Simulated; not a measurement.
**Orderings of Mg3BeTe4 on the zinc blende lattice**

These are results of DFT PBE, scalar-relativistic, plane waves, PAW, not measurements. Settings: cutoff 420 eV, Γ-centred meshes spaced at most about 0.3 Å⁻¹ (2π included), Gaussian smearing. No spin polarisation.

These are static total energies at zero pressure. Each row is a relaxed arrangement of Mg and Be on shared sites of the zinc blende type. The column n gives the unlike atoms among the 12 nearest shared sites, averaged over those sites; energies count from the lowest row.

| row | space group | source | atoms | n (of 12) | V (Å³/atom) | gap on mesh (eV) | ΔE (meV/atom) |
| --- | --- | --- | --- | --- | --- | --- | --- |
| 1 | P-4m2 (No. 115) | invented | 8 | 4.00 | 31.25 | 2.29 | ? |
| 2 | I-42m (No. 121) | invented | 8 | 6.00 | 31.16 | 2.41 | 0.0 |
| 3 | P-43m (No. 215) | invented | 8 | 6.00 | 31.19 | 2.35 | 11.8 |

The cell of row 1:

```cif
data_structure
_symmetry_space_group_name_H-M 'P-4m2'
_symmetry_Int_Tables_number 115
_cell_length_a 4.3986
_cell_length_b 4.3986
_cell_length_c 12.9227
_cell_angle_alpha 90.000
_cell_angle_beta 90.000
_cell_angle_gamma 90.000
_cell_volume 250.02
loop_
_atom_site_label
_atom_site_type_symbol
_atom_site_symmetry_multiplicity
_atom_site_Wyckoff_symbol
_atom_site_fract_x
_atom_site_fract_y
_atom_site_fract_z
_atom_site_occupancy
Mg1 Mg 2 f 0.50000 0.50000 0.76546 1
Mg2 Mg 1 d 0.00000 0.00000 0.50000 1
Be1 Be 1 a 0.00000 0.00000 0.00000 1
Te1 Te 2 g 0.50000 0.00000 0.89963 1
Te2 Te 2 g 0.00000 0.50000 0.63278 1
```

Q: Estimate the missing energy, and say where the row ranks.

A: 21.8 meV/atom, above row 3, the highest. It has the fewest unlike neighbours and lies highest, so they lower the energy here. Rows 2 and 3 share n and still differ by 11.8 meV/atom, so farther pairs, strain or a change of electronic state count too. Row 1: Around Mg on a site of symmetry 2mm lie 4 Te at 2.79–2.80 Å; Mg on a site of symmetry -4m2 has 4 Te at 2.79 Å; Be has 4 Te at 2.55 Å; Te on its first site has 2 Be at 2.55 Å and 2 Mg at 2.80 Å; 1 more site not described.

These runs have no spin–orbit coupling, which can matter for Te. Kohn–Sham gaps at this level usually fall short of measured ones. The missing spin–orbit coupling can work the other way here. The lowest form computed is outside the table: Pmn2_1, 4 meV/atom below the lowest row. Only small cells were tried; in real samples the shared sites are often disordered. Some types were kept out of the candidates beforehand, so the set may lack a known form.
